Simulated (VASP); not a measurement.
# Au: convergence, nudged elastic band

Au, slab, 13 atoms in the cell. PBE, nudged elastic band; PAW potentials Au (PBE set). VASP 6.6.1.

Wanted: barrier within 0.02 eV.

Path: Au hops from a hollow site to the next hollow site of Au(100); Moving images: 3.

## Cutoff ENCUT (eV)

| Cutoff ENCUT (eV) | Barrier (eV) |
|---|---|
| 200 | 0.539 |
| 250 | 0.539 |
| 300 | 0.540 |
| 350 (reference) | 0.541 |

Chosen: 200, the loosest value from which every tighter one stays within half of the tolerance.

## All choices together

| Input | Barrier (eV) | Time (s) |
|---|---|---|
| chosen settings | 0.539 | 1475 |
| reference settings throughout | 0.541 | 3548 |

The chosen settings stay within the tolerance of the reference run, but the reference itself isn't shown to be converged in: k mesh, SCF threshold EDIFF (eV).

## The input

INCAR.step1:
```
SYSTEM = Au
ALGO = Normal ; EDIFF = 1E-5
EDIFFG = -0.02 ; ENCUT = 200
IBRION = 2 ; ISIF = 2
ISMEAR = 1 ; KPAR = 3
LASPH = .TRUE. ; LCHARG = .FALSE.
LREAL = .FALSE. ; LWAVE = .FALSE.
NELM = 100 ; NSW = 100
POTIM = 0.5 ; PREC = Normal
SIGMA = 0.1
```

INCAR.step3, as INCAR.step1 but for:
```
- EDIFFG = -0.02
- IBRION = 2
- ISIF = 2
- KPAR = 3
- POTIM = 0.5
+ EDIFFG = -0.05
+ IBRION = 1
+ IMAGES = 3
+ KPAR = 2
+ POTIM = 0.3
+ SPRING = -5
```

KPOINTS:
```
Automatic mesh
0
Gamma
  3 3 1
  0 0 0
```

00/POSCAR:
```
Au
1.0
    5.7558491989      0.0000000000      0.0000000000
    0.0000000000      5.7558491989      0.0000000000
    0.0000000000      0.0000000000     19.2400000000
Au
13
Selective dynamics
Direct
    0.0000000000      0.0000000000      0.3118503119  F F F
    0.5000000000      0.0000000000      0.3118503119  F F F
    0.0000000000      0.5000000000      0.3118503119  F F F
    0.5000000000      0.5000000000      0.3118503119  F F F
    0.2500000000      0.2500000000      0.4247000867  T T T
    0.7500000000      0.2500000000      0.4213559402  T T T
    0.2500000000      0.7500000000      0.4213559402  T T T
    0.7500000000      0.7500000000      0.4273590371  T T T
    0.9947807743      0.9947807743      0.5366134769  T T T
    0.5052192257      0.9947807743      0.5366134769  T T T
    0.9947807743      0.5052192257      0.5366134769  T T T
    0.5052192257      0.5052192257      0.5366134769  T T T
    0.2500000000      0.2500000000      0.6302430117  T T T
```

01/POSCAR:
```
Au
1.0
    5.7558491989      0.0000000000      0.0000000000
    0.0000000000      5.7558491989      0.0000000000
    0.0000000000      0.0000000000     19.2400000000
Au
13
Selective dynamics
Direct
    0.0000000000      0.0000000000      0.3118503119  F F F
    0.5000000000      0.0000000000      0.3118503119  F F F
    0.0000000000      0.5000000000      0.3118503119  F F F
    0.5000000000      0.5000000000      0.3118503119  F F F
    0.2498890731      0.2500018957      0.4236103111  T T T
    0.7504068659      0.2499979182      0.4221121227  T T T
    0.2496094337      0.7499811438      0.4227891488  T T T
    0.7507432194      0.7500135621      0.4255345076  T T T
    0.9996742268      0.9964590435      0.5372687854  T T T
    0.5060037205      0.9891180988      0.5343447685  T T T
    0.9996744040      0.5035409905      0.5372687684  T T T
    0.5060034787      0.5108818937      0.5343447729  T T T
    0.3743030452      0.2500061824      0.6342987757  T T T
```

02/POSCAR:
```
Au
1.0
    5.7558491989      0.0000000000      0.0000000000
    0.0000000000      5.7558491989      0.0000000000
    0.0000000000      0.0000000000     19.2400000000
Au
13
Selective dynamics
Direct
    0.0000000000      0.0000000000      0.3118503119  F F F
    0.5000000000      0.0000000000      0.3118503119  F F F
    0.0000000000      0.5000000000      0.3118503119  F F F
    0.5000000000      0.5000000000      0.3118503119  F F F
    0.2495889657      0.2500020933      0.4228803839  T T T
    0.7503168537      0.2499977702      0.4227395792  T T T
    0.2491257868      0.7499830716      0.4240101881  T T T
    0.7507856538      0.7500172061      0.4240132208  T T T
    0.9963481699      0.9958838183      0.5370570297  T T T
    0.5011506762      0.9863391648      0.5331352398  T T T
    0.9963483652      0.5041161755      0.5370570253  T T T
    0.5011504095      0.5136608355      0.5331352296  T T T
    0.5001769056      0.2499998808      0.6376006449  T T T
```

03/POSCAR:
```
Au
1.0
    5.7558491989      0.0000000000      0.0000000000
    0.0000000000      5.7558491989      0.0000000000
    0.0000000000      0.0000000000     19.2400000000
Au
13
Selective dynamics
Direct
    0.0000000000      0.0000000000      0.3118503119  F F F
    0.5000000000      0.0000000000      0.3118503119  F F F
    0.0000000000      0.5000000000      0.3118503119  F F F
    0.5000000000      0.5000000000      0.3118503119  F F F
    0.2495888302      0.2499978871      0.4221177735  T T T
    0.7501063899      0.2500019283      0.4236046868  T T T
    0.2492526701      0.7500138515      0.4255358262  T T T
    0.7503861359      0.7499808137      0.4227880109  T T T
    1.0000487913      0.9964572994      0.5372686710  T T T
    0.4940767566      0.9891173562      0.5343450808  T T T
    1.0000486062      0.5035427249      0.5372686537  T T T
    0.4940770760      0.5108825263      0.5343451333  T T T
    0.6257807611      0.2500057118      0.6342976537  T T T
```

04/POSCAR:
```
Au
1.0
    5.7558491989      0.0000000000      0.0000000000
    0.0000000000      5.7558491989      0.0000000000
    0.0000000000      0.0000000000     19.2400000000
Au
13
Selective dynamics
Direct
    0.0000000000      0.0000000000      0.3118503119  F F F
    0.5000000000      0.0000000000      0.3118503119  F F F
    0.0000000000      0.5000000000      0.3118503119  F F F
    0.5000000000      0.5000000000      0.3118503119  F F F
    0.2500000000      0.2500000000      0.4213559423  T T T
    0.7500000000      0.2500000000      0.4247000887  T T T
    0.2500000000      0.7500000000      0.4273590397  T T T
    0.7500000000      0.7500000000      0.4213559423  T T T
    1.0052192241      0.9947807759      0.5366134781  T T T
    0.4947807759      0.9947807759      0.5366134781  T T T
    1.0052192241      0.5052192241      0.5366134781  T T T
    0.4947807759      0.5052192241      0.5366134781  T T T
    0.7500000000      0.2500000000      0.6302430130  T T T
```

POSCAR.step1:
```
Au
1.0
    5.7558491989      0.0000000000      0.0000000000
    0.0000000000      5.7558491989      0.0000000000
    0.0000000000      0.0000000000     19.2400000000
Au
13
Selective dynamics
Direct
    0.0000000000      0.0000000000      0.3118503119  F F F
    0.5000000000      0.0000000000      0.3118503119  F F F
    0.0000000000      0.5000000000      0.3118503119  F F F
    0.5000000000      0.5000000000      0.3118503119  F F F
    0.2500000000      0.2500000000      0.4176195426  T T T
    0.7500000000      0.2500000000      0.4176195426  T T T
    0.2500000000      0.7500000000      0.4176195426  T T T
    0.7500000000      0.7500000000      0.4176195426  T T T
    0.0000000000      0.0000000000      0.5233887734  T T T
    0.5000000000      0.0000000000      0.5233887734  T T T
    0.0000000000      0.5000000000      0.5233887734  T T T
    0.5000000000      0.5000000000      0.5233887734  T T T
    0.2500000000      0.2500000000      0.6128734275  T T T
```

POSCAR.step2:
```
Au
1.0
    5.7558491989      0.0000000000      0.0000000000
    0.0000000000      5.7558491989      0.0000000000
    0.0000000000      0.0000000000     19.2400000000
Au
13
Selective dynamics
Direct
    0.0000000000      0.0000000000      0.3118503119  F F F
    0.5000000000      0.0000000000      0.3118503119  F F F
    0.0000000000      0.5000000000      0.3118503119  F F F
    0.5000000000      0.5000000000      0.3118503119  F F F
    0.2500000000      0.2500000000      0.4176195426  T T T
    0.7500000000      0.2500000000      0.4176195426  T T T
    0.2500000000      0.7500000000      0.4176195426  T T T
    0.7500000000      0.7500000000      0.4176195426  T T T
    0.0000000000      0.0000000000      0.5233887734  T T T
    0.5000000000      0.0000000000      0.5233887734  T T T
    0.0000000000      0.5000000000      0.5233887734  T T T
    0.5000000000      0.5000000000      0.5233887734  T T T
   -0.2500000000      0.2500000000      0.6128734275  T T T
```

Commands (each step's output is kept before the next begins):
```
cat potpaw_PBE.64/Au/POTCAR > POTCAR
cp INCAR.step1 INCAR
cp POSCAR.step1 POSCAR
mpirun -np 6 vasp_std > vasp.out
cp POSCAR.step2 POSCAR
mpirun -np 6 vasp_std > vasp.out
# 00 and 04 hold the relaxed ends; the images between are interpolated (pair-distance (IDPP))
cp INCAR.step3 INCAR
mpirun -np 6 vasp_std > vasp.out
```

Limits: the slab is thin and the surface cell small, so the value carries both errors.

The chosen input took VASP 6.6.1 1475 s on 6 cores (AMD EPYC 7571), a shared host.
